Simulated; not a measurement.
# F started on an O site next to a Si vacancy in α-quartz SiO2, 71 atoms, charge −2

All numbers come from an electronic-structure code (PAW, plane waves, no spin–orbit coupling) at the single k point (¼, ¼, ¼) without its symmetry partners. The atoms were relaxed with PBEsol in a fixed cell; other functionals are single points on those atoms unless said otherwise. The valence top and gap of the host come from its small cell on a dense mesh, with the band extrema sought between the mesh points, lined up by the mean potential, PBEsol gap 5.72 eV, HSE06 gap 7.67 eV. The charge correction uses an assumed dielectric constant of 4.5.

Relaxed structure:

```cif
data_structure
_symmetry_space_group_name_H-M 'P 1'
_symmetry_Int_Tables_number 1
_cell_length_a 9.9016
_cell_length_b 9.9016
_cell_length_c 10.8859
_cell_angle_alpha 90.000
_cell_angle_beta 90.000
_cell_angle_gamma 120.000
_cell_volume 924.29
loop_
_atom_site_label
_atom_site_type_symbol
_atom_site_fract_x
_atom_site_fract_y
_atom_site_fract_z
_atom_site_occupancy
Si1 Si 0.22896 0.99064 0.17978 1
Si2 Si 0.23564 0.00116 0.66486 1
Si3 Si 0.23728 0.49945 0.16570 1
Si4 Si 0.23402 0.50379 0.66489 1
Si5 Si 0.74316 0.00555 0.17238 1
Si6 Si 0.73948 0.00662 0.66515 1
Si7 Si 0.70831 0.48087 0.16915 1
Si8 Si 0.74356 0.49700 0.66146 1
Si9 Si 0.01102 0.24082 0.33776 1
Si10 Si 0.00172 0.23801 0.83758 1
Si11 Si 0.98323 0.72446 0.32425 1
Si12 Si 0.00049 0.73792 0.83324 1
Si13 Si 0.50253 0.23554 0.83203 1
Si14 Si 0.49851 0.73797 0.33418 1
Si15 Si 0.50183 0.74330 0.83277 1
Si16 Si 0.26391 0.25695 0.00594 1
Si17 Si 0.27345 0.27025 0.49982 1
Si18 Si 0.26642 0.77055 0.00247 1
Si19 Si 0.25144 0.76063 0.49219 1
Si20 Si 0.76563 0.26843 0.00407 1
Si21 Si 0.77289 0.26354 0.48585 1
Si22 Si 0.76275 0.76385 0.00377 1
Si23 Si 0.76598 0.76512 0.50026 1
O1 O 0.20325 0.12394 0.10956 1
O2 O 0.20937 0.13606 0.60514 1
O3 O 0.20881 0.63128 0.10283 1
O4 O 0.19775 0.62965 0.60143 1
O5 O 0.71325 0.13277 0.10542 1
O6 O 0.71142 0.13649 0.60182 1
O7 O 0.70180 0.63010 0.10597 1
O8 O 0.71397 0.63201 0.60527 1
O9 O 0.31861 0.02937 0.30577 1
O10 O 0.37289 0.07436 0.76767 1
O11 O 0.37042 0.57690 0.27049 1
O12 O 0.36871 0.58395 0.76953 1
O13 O 0.87880 0.07793 0.27662 1
O14 O 0.86849 0.07840 0.77455 1
O15 O 0.83828 0.55989 0.28034 1
O16 O 0.87580 0.57544 0.76872 1
O17 O 0.42052 0.29025 0.93323 1
O18 O 0.41487 0.78917 0.43661 1
O19 O 0.42767 0.80086 0.93896 1
O20 O 0.95285 0.29717 0.45587 1
O21 O 0.92772 0.29997 0.94049 1
O22 O 0.92467 0.79896 0.43215 1
O23 O 0.92110 0.79115 0.93756 1
O24 O 0.15371 0.21701 0.38566 1
O25 O 0.12845 0.20227 0.90006 1
O26 O 0.11538 0.69490 0.38898 1
O27 O 0.13565 0.71321 0.89414 1
O28 O 0.66834 0.20713 0.36797 1
O29 O 0.63275 0.20634 0.89669 1
O30 O 0.62591 0.70708 0.40149 1
O31 O 0.63249 0.71302 0.89479 1
O32 O 0.07542 0.37119 0.22876 1
O33 O 0.07881 0.37060 0.73193 1
O34 O 0.05008 0.84114 0.20716 1
O35 O 0.07404 0.87491 0.73016 1
O36 O 0.53487 0.35126 0.19938 1
O37 O 0.58230 0.36896 0.72694 1
O38 O 0.58094 0.87065 0.23019 1
O39 O 0.57688 0.87467 0.72625 1
O40 O 0.29214 0.42177 0.06053 1
O41 O 0.29316 0.42872 0.56099 1
O42 O 0.29675 0.92943 0.06550 1
O43 O 0.28168 0.91809 0.55959 1
O44 O 0.79625 0.42971 0.06381 1
O45 O 0.80113 0.42425 0.55602 1
O46 O 0.79778 0.92730 0.06528 1
O47 O 0.79876 0.92613 0.56484 1
F1 F 0.44233 0.31225 0.46013 1
```

Chemical potentials μ are those of reference phases of the elements at zero temperature by the same functional (the usual solids, diamond for C, grey Sn, and the molecules H2, N2, O2, F2, Cl2, Br2 and S8).

| functional | E(defect) − E(host) − Σ nμ + q·E_VBM (eV) | monopole (eV) | alignment (eV) | formation energy at E_F = VBM (eV) | moment (μB) | wall time, shared host |
| --- | --- | --- | --- | --- | --- | --- |
| PBEsol | 15.28 | 1.86 | 0.30 | 17.44 | 1.0 | 72 s on NVIDIA H100 (relaxation) |
| HSE06 | 18.56 | 1.86 | 0.33 | 20.75 | 1.0 | 100 s on NVIDIA H100 |

HSE06 one-electron levels near the gap (the ten most localised at most), from the host's valence top, not corrected for the charge's images:

```csv
level (eV),spin,filling,atoms sharing it,element of the atom with most weight
0.58,down,1.00,2.4,O
0.82,up,1.00,1.6,O
1.06,up,1.00,1.8,O
1.14,down,1.00,1.5,O
1.41,up,1.00,1.6,O
1.63,down,1.00,1.5,O
1.74,up,1.00,1.5,O
2.12,up,1.00,1.5,O
2.13,down,1.00,2.0,O
2.48,down,1.00,2.6,O
```

PBEsol tends to spread a hole over several anions where a hybrid would trap it on one, and single points on PBEsol atoms lack that distortion.

All elements are taken at their own reference at once; growth conditions shift these energies, within the limits that competing phases set.

One k point and a cell of this size can leave errors of several tenths of an eV in such numbers.
